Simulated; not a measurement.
# KCoF₃: reading a single point

```xyz
5
Lattice="4.2151 0.0000 0.0000 0.0000 4.2151 0.0000 0.0000 0.0000 4.2151" Properties=species:S:1:pos:R:3 pbc="T T T"
Co    0.0000    0.0000    0.0000
F     2.1075    0.0000    0.0000
F     0.0000    2.1075    0.0000
F     0.0000    0.0000    2.1075
K     2.1075    2.1075    2.1075
```

Method: PBE, with U_eff = 3.45 eV on Co d (all-electron-ortho-atomic projectors), collinear spin; PAW, plane waves to 420 eV, 6×6×6 Γ-centred mesh, fermi-dirac occupations (width 0.039 eV), atoms fixed.

Magnetic state (reached from a saved solution, and it need not be the lowest): Co1 up.

What do density and ELF say about some of the short contacts?

Co–F at 2.11 Å: least valence density 0.37 e/Å³ and ELF 0.08 there. K–F at 2.98 Å: least valence density 0.06 e/Å³ and ELF 0.02 there, a closed-shell (ionic or weak) contact. These are pseudo-fields; inside the PAW spheres they differ from the all-electron ones.

How large are the moments?

Co1 +2.81 μB of spin moment in Bader basins; net size 3.00 μB a cell.

Is there a gap, and of what kind?

The gap is 3.20 eV, indirect or between spins (the least direct gap found is 3.73 eV).

How is the charge shared?

Bader charges in e: K +0.89, Co +1.50, F -0.80. In the mean Co gives up most and F takes most.

Is the cell too large or too small?

The pressure is -3.0 GPa (compression positive), so with the atoms held at these fractions the cell would first shrink.

Origin: a known structure type with other elements, at an estimated volume, so it need not be a known compound. Caveats: gaps of Fe, Co and Ni magnets come out low on these datasets.

The run behind this (5 atoms in its input) took 65 s (wall time) on one thread (processor not recorded). The program was a development build.
